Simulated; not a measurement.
A run on an ordered 8-atom cell of Al4Sb3N on the wurtzite lattice (P3m1) left the output below. The start is a rough guess from atomic radii.

The cell given to it:
```cif
data_structure
_symmetry_space_group_name_H-M 'P 1'
_symmetry_Int_Tables_number 1
_cell_length_a 3.8671
_cell_length_b 3.8671
_cell_length_c 12.6301
_cell_angle_alpha 90.000
_cell_angle_beta 90.000
_cell_angle_gamma 120.000
_cell_volume 163.57
loop_
_atom_site_label
_atom_site_type_symbol
_atom_site_fract_x
_atom_site_fract_y
_atom_site_fract_z
_atom_site_occupancy
N1 N 0.66667 0.33333 0.00000 1
Sb1 Sb 0.66667 0.33333 0.50000 1
Sb2 Sb 0.33333 0.66667 0.75000 1
Sb3 Sb 0.33333 0.66667 0.25000 1
Al1 Al 0.66667 0.33333 0.81250 1
Al2 Al 0.66667 0.33333 0.31250 1
Al3 Al 0.33333 0.66667 0.56250 1
Al4 Al 0.33333 0.66667 0.06250 1
```

The log, with set-up remarks and timings taken out:
```
Pseudopotential: N, paw, valence charge 5, recommended cutoff 420 eV (normal)
Pseudopotential: Sb, paw, valence charge 15, recommended cutoff 420 eV (normal)
Pseudopotential: Al, paw, valence charge 3, recommended cutoff 420 eV (normal)
Functional definition: PBE
Crystal: 8 atoms, lattice volume = 163.574 Å³
Basis set: ecut = 420 eV, 3235 PW (Γ)
Bands: 39, of which v1, the nominal top of the filled ones, is band 31 counted from 1 (30 counted from 0)
Symmetry: 6 space group operations
Space group: P3m1 (ITA 156)
k-points: 38 of 288 (time reversal used)
preconditioner: auto → Resta (q_TF=auto, 2.321 Å⁻¹)  ε∞=4.7  [σ=0.020 eV  ℏωp=16.4 eV]
relax step 1: F+E_penalty+E_count = -21982.15503027 eV  max|allowed force component| = 5.535e0 eV/Å  Δτ_max = 0.0000 Å  P = +24.614 GPa  Ω = 163.574 Å³
relax step 2: F+E_penalty+E_count = -21985.40191141 eV  max|allowed force component| = 3.626e0 eV/Å  Δτ_max = 0.1947 Å  P = +10.876 GPa  Ω = 178.065 Å³
relax step 3: F+E_penalty+E_count = -21986.10805594 eV  max|allowed force component| = 3.022e0 eV/Å  Δτ_max = 0.1583 Å  P = +8.323 GPa  Ω = 178.422 Å³
relax step 4: F+E_penalty+E_count = -21987.16682372 eV  max|allowed force component| = 7.707e-1 eV/Å  Δτ_max = 0.1906 Å  P = +4.016 GPa  Ω = 185.866 Å³
relax step 5: F+E_penalty+E_count = -21987.40094772 eV  max|allowed force component| = 1.451e0 eV/Å  Δτ_max = 0.0987 Å  P = +1.903 GPa  Ω = 193.726 Å³
relax step 6: F+E_penalty+E_count = -21987.37273309 eV  max|allowed force component| = 7.031e-1 eV/Å  Δτ_max = 0.1106 Å  P = -1.049 GPa  Ω = 201.722 Å³  (rejected)
relax step 7: F+E_penalty+E_count = -21987.47010321 eV  max|allowed force component| = 1.033e-1 eV/Å  Δτ_max = 0.0590 Å  P = -0.227 GPa  Ω = 198.926 Å³
relax step 8: F+E_penalty+E_count = -21987.47166624 eV  max|allowed force component| = 1.467e-1 eV/Å  Δτ_max = 0.0291 Å  P = -0.038 GPa  Ω = 198.048 Å³
relax step 9: F+E_penalty+E_count = -21987.47430441 eV  max|allowed force component| = 1.518e-2 eV/Å  Δτ_max = 0.0163 Å  P = +0.022 GPa  Ω = 197.840 Å³
relax step 10: F+E_penalty+E_count = -21987.47426397 eV  max|allowed force component| = 3.731e-3 eV/Å  Δτ_max = 0.0021 Å  P = -0.007 GPa  Ω = 197.994 Å³
relax step 11: F+E_penalty+E_count = -21987.51497810 eV  max|allowed force component| = 7.941e-3 eV/Å  Δτ_max = 0.0000 Å  P = +0.243 GPa  Ω = 197.994 Å³  (SCF on a basis re-selected at this cell)
relax step 12: F+E_penalty+E_count = -21987.51506455 eV  max|allowed force component| = 2.062e-2 eV/Å  Δτ_max = 0.0041 Å  P = -0.029 GPa  Ω = 198.953 Å³
relax step 13: F+E_penalty+E_count = -21987.51518964 eV  max|allowed force component| = 1.523e-3 eV/Å  Δτ_max = 0.0030 Å  P = -0.001 GPa  Ω = 198.852 Å³
relax step 14: F+E_penalty+E_count = -21987.51565863 eV  max|allowed force component| = 1.501e-3 eV/Å  Δτ_max = 0.0000 Å  P = -0.000 GPa  Ω = 198.852 Å³  (SCF on a basis re-selected at this cell)
SCF converged after 8 iterations
Free energy (F): -21987.515659 eV
Internal energy: -21987.514584 eV  (E = F + TS)
E sigma→0 (E₀):  -21987.515121 eV
Entropy (-TS):   -0.001074 eV (-0.134 meV/atom)
Fermi energy:    6.480760 eV
--- Forces (eV/Å), atoms counted from 1 ---
  atom   1  N       0.00000      0.00000    -0.00083
  atom   2  Sb      0.00000      0.00000    -0.00069
  atom   3  Sb      0.00000      0.00000    -0.00068
  atom   4  Sb      0.00000      0.00000      0.00062
  atom   5  Al      0.00000      0.00000      0.00150
  atom   6  Al      0.00000      0.00000      0.00064
  atom   7  Al      0.00000      0.00000      0.00016
  atom   8  Al      0.00000      0.00000    -0.00071
--- Stress (GPa, compression-positive) ---
        0.000635       0.000000       0.000000
        0.000000       0.000635       0.000000
        0.000000       0.000000      -0.001834
  P = ⅓ Tr σ = -0.0002 GPa (-0.002 kbar)
--- Relaxed structure (12 steps of the walk, 11 accepted, 2 SCFs on fresh bases) ---
  F+E_penalty+E_count = -21987.51565863 eV   max|allowed force component| = 1.501e-3 eV/Å
  cell:  # Å, volume = 198.8520 Å³
    - [4.121600, 0.000000, 0.000000]
    - [-2.060800, 3.569411, 0.000000]
    - [0.000000, 0.000000, 13.516601]
  atoms:
    - { symbol: N, position: [0.666667, 0.333333, -0.002316] }
    - { symbol: Sb, position: [0.666667, 0.333333, 0.498098] }
    - { symbol: Sb, position: [0.333333, 0.666667, 0.774331] }
    - { symbol: Sb, position: [0.333333, 0.666667, 0.221952] }
    - { symbol: Al, position: [0.666667, 0.333333, 0.859897] }
    - { symbol: Al, position: [0.666667, 0.333333, 0.299028] }
    - { symbol: Al, position: [0.333333, 0.666667, 0.576488] }
    - { symbol: Al, position: [0.333333, 0.666667, 0.022522] }
```

Problem. Reconstruct the input.

Solution.
```yaml
crystal:
  # lattice and atoms as above
kpoints:
  mp_grid: { grid: [12, 12, 2] }
hamiltonian:
  xc: pbe
scf:
  occupations: { method: fermi_dirac, width: 0.02 }
relax:
  f_tol: 0.005
  cell: {}
```
The relax steps with a changing cell volume need the relax block with cell. Not every key shows in the log; this is the file that was used.

Command: `dft run input.yaml --threads 2 --pin off --max-ram 18432MiB --backend cpu --events-out ev --progress --plain --runs-dir out`. It took 97 s on 2 threads of AMD EPYC 7R13 Processor (Zen 3), with other jobs on the host, load about 1.0 per core; peak host memory 0.71 GiB.

Computed, not measured; no magnetism was allowed, and whether the structure is a known phase isn't checked.

Overlapping bands make a metal at that level, for which these meshes are coarse; small forces, stresses and energy differences are uncertain. A small overlap in a semilocal functional can be an artefact that a hybrid or GW lifts.
